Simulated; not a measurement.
Input file of a DFT run on BiRh with the program:

```yaml
crystal:
  lattice:
    - [-0.0302278899, 3.0227889908, 3.0227889908]
    - [3.0227889908, -0.0302278899, 3.0227889908]
    - [2.9925611009, 2.9925611009, 0.0]
  atoms:
    - { symbol: Rh, position: [0.0, 0.0, 0.0] }
    - { symbol: Bi, position: [0.25, 0.25, 0.25] }
basis:
  ecutwfc: 500
  ecutrho_ratio: 4
kpoints:
  mp_grid: { grid: [10, 10, 10] }
hamiltonian:
  xc: r2scan
scf:
  occupations: { method: gaussian, width: 0.05 }
output:
  forces: true
  stress: true
  eigenvalues: true
```

Launched as:
```sh
dft run input.yaml --threads 2 --pin off --max-ram 2662MiB --backend cpu --events-out ev --progress --plain --runs-dir out
```

This is a trial structure; measured cells of the compound in the Crystallography Open Database are in space group P63/mmc.

Q: Predict the main results.

A: Pressure 0.1 GPa, gap on the mesh zero (metallic), largest force component 0.266 eV/Å (r²SCAN, scalar-relativistic).

The output:

```
Pseudopotentials: kind: paw
Pseudopotential: Rh, paw, valence charge 17, recommended cutoff 500 eV (meta_gga), Rh.paw
Pseudopotential: Bi, paw, valence charge 15, recommended cutoff 500 eV (meta_gga), Bi.paw
Crystal: 2 atoms, lattice volume = 55.234 Å³
Basis set: ecut = 500 eV, 1407 PW (Γ), exchange–correlation on 128×128×128 points (64 copies of the dense FFT grid, shifted against one another)
Bands: 20, of which v1, the nominal top of the filled ones, is band 16 counted from 1 (15 counted from 0)
Symmetry: 4 space group operations
Space group: Imm2 (ITA 44), of the structure as read, at distance tolerance 3.8e-5 Å
k-points: 171 of 1000 (time reversal used)
Initial density: superposition of atomic densities (neutral atoms: chi_scale 0, normalization atom), corrected by the library's trained network
Initial wavefunctions: pseudopotential atomic-orbital guess
Functional: x = r2scan, c = r2scan; τ floored in thin density (d = 2e-4 eV/Å³)
```

```
SCF iter   1: F=—  HF=-18825.732362 eV  |F-HF|=—  |Δ(HF+E_count)|=         —  Δρ=6.48e-3  dr2=2.42e-2  dr2_τ=1.15e-2  ethr=1.77e-3  ⟨swp⟩=6.2  Hψ=15531  notcnv=0
SCF iter   2: F=—  HF=-18825.737776 eV  |F-HF|=—  |Δ(HF+E_count)|=   5.41e-3  Δρ=1.39e-3  dr2=8.70e-4  dr2_τ=2.72e-4  ethr=7.56e-5  ⟨swp⟩=2.0  Hψ=6635  notcnv=0  defer=37
SCF iter   3: F=—  HF=-18825.738198 eV  |F-HF|=—  |Δ(HF+E_count)|=   4.23e-4  Δρ=6.84e-4  dr2=2.47e-4  dr2_τ=5.24e-6  ethr=2.72e-6  ⟨swp⟩=2.0  Hψ=5360  notcnv=0  defer=37
SCF iter   4: F=—  HF=-18825.738102 eV  |F-HF|=—  |Δ(HF+E_count)|=   9.58e-5  Δρ=1.37e-4  dr2=1.32e-5  dr2_τ=5.69e-7  ethr=7.71e-7  ⟨swp⟩=2.0  Hψ=5203  notcnv=0  defer=37
SCF iter   5: F=—  HF=-18825.738106 eV  |F-HF|=—  |Δ(HF+E_count)|=   3.99e-6  Δρ=3.48e-5  dr2=6.93e-7  dr2_τ=3.68e-8  ethr=4.11e-8  ⟨swp⟩=2.0  Hψ=4607  notcnv=0  defer=37
SCF iter   6: F=—  HF=-18825.738106 eV  |F-HF|=—  |Δ(HF+E_count)|=   8.68e-8  Δρ=1.85e-5  dr2=2.09e-7  dr2_τ=1.33e-8  ethr=3.13e-10  ⟨swp⟩=8.3  Hψ=18067  notcnv=0
SCF iter   7: F=-18825.738106 eV  HF=-18825.738106 eV  |F-HF|=3.65e-9  |Δ(HF+E_count)|=   4.40e-8  Δρ=3.99e-6  dr2=9.48e-9  dr2_τ=1.53e-10  ethr=3.13e-10  ⟨swp⟩=5.0  Hψ=12640  notcnv=0
```

```
SCF 1 converged in 7 iterations: F = -18825.738106 eV  dr2 = 9.48e-9
SCF converged after 7 iterations
Free energy (F): -18825.738106 eV
E sigma→0 (E₀):  -18825.736837 eV
Entropy (-TS):   -0.002538 eV (-1.269 meV/atom)
Fermi energy:    10.889532 eV
--- Per-component energies (eV) ---
  E_band       = -381.816528
  E_kinetic    = 877.572915
  E_local      = -4191.050003  (includes V_loc(G=0)·N_el)
  E_nonlocal   = 922.662746
  E_hartree    = 1510.992735
  E_xc         = -355.124505
  E_vxc        = -467.411034  (∫ρ·V_xc dr)
  E_paw        = -14297.805413  (= ΣΔE_a)
  E_vpaw       = -577.717993  (= ΣTr[D̂ρ^β])
  E_aug_tail   = 0.000363  (compensation charges beyond the density's cutoff)
  E_vtau       = 32.142489  (kinetic-family band-sum trace: ∫τ·v_τ [+ j·A + Jᵃ·Aᵃ] dr)
  E_ewald      = -3293.489993
  E_core_change = 0.505588  (= ΣΔE_core)
  E_smearing   = -0.002538  (= −TS)
--- Forces (eV/Å), atoms counted from 1 ---
  atom   1  Rh     0.00000000     0.00000000    -0.26557284
  atom   2  Bi     0.00000000     0.00000000     0.26550441
--- Stress (GPa, compression-positive) ---
        0.041052       0.608852       0.000000
        0.608852       0.041052       0.000000
        0.000000       0.000000       0.108455
  P = ⅓ Tr σ = 0.0635 GPa (0.635 kbar)
```

Run time: 26 s on 2 threads of Arm Neoverse V1 (shared host), peak memory 0.62 GiB.

Spin–orbit coupling, which matters for such heavy elements, is left out.
